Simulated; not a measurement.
**Al started on a Li site in rocksalt LiCl, 64 atoms, charge 0**

All numbers come from an electronic-structure code (PAW, plane waves, no spin–orbit coupling) at the single k point (¼, ¼, ¼) without its symmetry partners. The atoms were relaxed with PBEsol in a fixed cell; other functionals are single points on those atoms unless said otherwise. The valence top and gap of the host come from its small cell on a dense mesh, with the band extrema sought between the mesh points, lined up by the mean potential, PBEsol gap 6.34 eV, HSE06 gap 7.95 eV.

Cell: a = 10.133 Å, b = 10.133 Å, c = 10.133 Å, α = 90.00°, β = 90.00°, γ = 90.00°.

Nearest atoms after relaxation, from the placed atom (for vacancies from the middle of the vacant sites): Cl at 2.74 Å, Cl at 2.74 Å, Cl at 2.74 Å, Cl at 2.74 Å, Cl at 2.74 Å, Cl at 2.74 Å.

Chemical potentials μ are those of reference phases of the elements at zero temperature by the same functional (the usual solids, diamond for C, grey Sn, and the molecules H2, N2, O2, F2, Cl2, Br2 and S8).

| functional | E(defect) − E(host) − Σ nμ + q·E_VBM (eV) | monopole (eV) | alignment (eV) | formation energy at E_F = VBM (eV) | moment (μB) | wall time, shared host |
| --- | --- | --- | --- | --- | --- | --- |
| PBEsol | 4.08 | 0.00 | 0.00 | 4.08 | 0 (no spin) | 24 s on 7 threads of Neoverse-V2 (relaxation) |

Q: Estimate the formation energy and moment that HSE06 gives on these atoms.

A: 4.46 eV at E_F = VBM, moment 0 (no spin).

HSE06 one-electron levels near the gap (the ten most localised at most), from the host's valence top:

```tsv
level (eV)	spin	filling	atoms sharing it	element of the atom with most weight
-0.15	both	2.00	35.6	spread
-0.15	both	2.00	35.6	spread
-0.02	both	2.00	30.4	spread
-0.02	both	2.00	30.4	spread
0.00	both	2.00	30.7	spread
0.07	both	2.00	36.4	spread
3.79	both	2.00	3.5	Al
7.89	both	0.00	8.9	Al
8.06	both	0.00	6.5	Al
8.06	both	0.00	6.5	Al
```

All elements are taken at their own reference at once; growth conditions shift these energies, within the limits that competing phases set.

One k point and a cell of this size can leave errors of several tenths of an eV in such numbers.
